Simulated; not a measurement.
All-electron LAPW under PBE, scalar-relativistic, energies extrapolated to zero smearing. Slabs are 1×1 cells cut from bulk crystals relaxed on PAW files, with atoms then relaxed, 16 to 20 Å of vacuum, a dipole correction, k spacings of 0.16 to 0.26 Å⁻¹ and smearing of 0.02 to 0.1 eV, without spin–orbit coupling; Cr, Mn, Fe, Co, Ni, Eu and Gd start ferromagnetic, the others run without spin. The bulk type named needn't be the stable one, and no reconstruction is allowed.

```csv
slab,area (Å²),γ (J/m²),Φ (eV),Δd12 (%)
"diamond Sn (111), 4 layers",19.18,0.53,?,-3.0
"hcp Co (10-10), 8 layers",10.06,2.29,4.74,-14.0
"hcp Zn (0001), 6 layers",6.02,?,4.13,-0.9
"rocksalt NbN (100), 4 layers",9.78,0.91,3.20,-0.4
"fluorite Sn2Pt (111), 6 layers",18.60,0.49,4.20,14.5
"fcc Ni (100), 5 layers",6.20,2.26,4.90,-3.6
"fcc Ni (110), 6 layers",8.75,2.30,4.43,-10.2
```

**Question.** What belongs in the row "hcp Zn (0001), 6 layers", column "γ (J/m²)"?

**Answer.** 0.31.

**Question.** What belongs in the row "diamond Sn (111), 4 layers", column "Φ (eV)"?

**Answer.** 4.30.

Cost: 21 timed runs behind this (inputs of 2 to 9 atoms) took 9.2 s to 11 min of wall time each (median 1.7 min), on 1 to 4 threads of various Arm Neoverse and Intel Xeon processors. The hosts were shared, and the program was a development build.
